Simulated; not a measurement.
Input

```yaml
crystal:
  lattice:
    - [2.660096203, 0.0, 0.0]
    - [0.0, 2.660096203, 0.0]
    - [0.0, 0.0, 2.660096203]
  atoms:
    - { symbol: Pt, position: [0.0, 0.0, 0.0] }
hamiltonian:
  xc: pbe
  pseudopotentials:
    kind: paw
    paw:
      Pt: "pseudopotentials/Pt.paw"
basis:
  ecutwfc: 420
  fft_grid_basis: typed
kpoints:
  mp_grid: { grid: [13, 13, 13], shift: [0, 0, 0] }
magnetization:
  spin_polarized: false
scf:
  occupations: { method: fermi_dirac, width: 0.1 }
  lower_state_search: "off"
output:
  stress: true
```

Terminal output

```
Engine: dft, x86_64-unknown-linux-gnu
Pseudopotentials: kind: paw
Pseudopotential: Pt, paw, valence charge 18, recommended cutoff 420 eV (normal) 
Functional definition: PBE
  parameter kappa = 0.804
  parameter beta = 0.06672455060314922
  exchange = pbe_x(kappa = kappa, mu = beta*pi^2/3)
  correlation = pbe_c(beta = beta)
Crystal: 1 atoms, lattice volume = 18.823 Å³
Basis set: ecut = 420 eV, 365 PW (Γ)
Bands: 13, of which v1, the nominal top of the filled ones, is band 9 counted from 1 (8 counted from 0)
Symmetry: 48 space group operations
Space group: Pm-3m (ITA 221), of the structure as read, at distance tolerance 2.7e-5 Å
k-points: 84 of 2197
Non-local potential: Pt, projectors of the file, l = 0: 3, l = 1: 2, l = 2: 2, l = 3: 1
PAW form: soft (Blöchl's): semilocal exchange-correlation on the pseudo side does not see the compensation charge
PAW one-centre angular grid: Pt, 590 points (default); XC on 64 Gauss nodes
Initial density: superposition of atomic densities (neutral atoms: chi_scale 0, normalization atom), corrected by the library's trained network
Initial wavefunctions: pseudopotential atomic-orbital guess
Functional: x = pbe(κ = 0.804, μ = 0.2195149727645171), c = pbe(β = 0.06672455060314922)
SCF iter   1: F=—  HF=-12522.572186 eV  |F-HF|=—  |Δ(HF+E_count)|=         —  Δρ=5.17e-3  dr2=1.72e-3  ethr=1.77e-3  ⟨swp⟩=4.8  Hψ=5766  notcnv=0
SCF iter   2: F=—  HF=-12522.572587 eV  |F-HF|=—  |Δ(HF+E_count)|=   4.01e-4  Δρ=2.79e-3  dr2=5.55e-4  ethr=9.55e-6  ⟨swp⟩=2.0  Hψ=2087  notcnv=0
SCF iter   3: F=—  HF=-12522.572619 eV  |F-HF|=—  |Δ(HF+E_count)|=   3.22e-5  Δρ=3.41e-4  dr2=2.74e-5  ethr=3.08e-6  ⟨swp⟩=2.0  Hψ=1217  notcnv=0
SCF iter   4: F=—  HF=-12522.572623 eV  |F-HF|=—  |Δ(HF+E_count)|=   3.85e-6  Δρ=1.99e-4  dr2=6.28e-6  ethr=1.52e-7  ⟨swp⟩=2.2  Hψ=1629  notcnv=0
SCF iter   5: F=—  HF=-12522.572622 eV  |F-HF|=—  |Δ(HF+E_count)|=   1.24e-6  Δρ=6.16e-5  dr2=5.55e-7  ethr=3.49e-8  ⟨swp⟩=2.0  Hψ=1602  notcnv=0
SCF iter   6: F=-12522.572622 eV  HF=-12522.572622 eV  |F-HF|=7.74e-9  |Δ(HF+E_count)|=   1.22e-7  Δρ=9.54e-6  dr2=1.16e-8  ethr=5.56e-10  ⟨swp⟩=4.0  Hψ=3551  notcnv=0
SCF 1 converged in 6 iterations: F = -12522.572622 eV  dr2 = 1.16e-8
SCF converged after 6 iterations
Free energy (F): -12522.572622 eV
Harris-Foulkes:  -12522.572622 eV  (|F-HF|=7.74e-9)
Internal energy: -12522.527505 eV  (E = F + TS)
E sigma→0 (E₀):  -12522.550063 eV
Entropy (-TS):   -0.045117 eV (-45.117 meV/atom)
Fermi energy:    17.329682 eV
--- Per-component energies (eV) ---
  E_band       = -225.561734
  E_kinetic    = 636.240856
  E_local      = -1840.453149  (includes V_loc(G=0)·N_el)
  E_nonlocal   = 200.350463
  E_hartree    = 684.496043
  E_xc         = -260.688865
  E_vxc        = -301.296967  (∫ρ·V_xc dr)
  E_paw        = -9454.335738  (= ΣΔE_a)
  E_vpaw       = -289.390274  (= ΣTr[D̂ρ^β])
  E_aug_tail   = 0.000194  (compensation charges beyond the density's cutoff)
  E_ewald      = -2488.137309
  E_smearing   = -0.045117  (= −TS)
  E_closure    = 0.000000  (closes the sum)
  Σ components = -12522.572622   (vs F -12522.572622, Δ=0.00e0)
--- Stress (GPa, compression-positive) ---
       -6.552673      -0.000000       0.000000
        0.000000      -6.552673       0.000000
        0.000000       0.000000      -6.552673
  P = ⅓ Tr σ = -6.5527 GPa (-65.527 kbar)
```

Command:

```sh
dft run input.yaml --threads 1 --pin off --max-ram 3584MiB --backend cpu --events-out ev --progress --plain --runs-dir out
```

On 1 thread of Intel(R) Xeon(R) Platinum 8259CL CPU @ 2.50GHz (Skylake/Cascade Lake) (shared host) this took about 2 s of wall time and 2 s of CPU time.
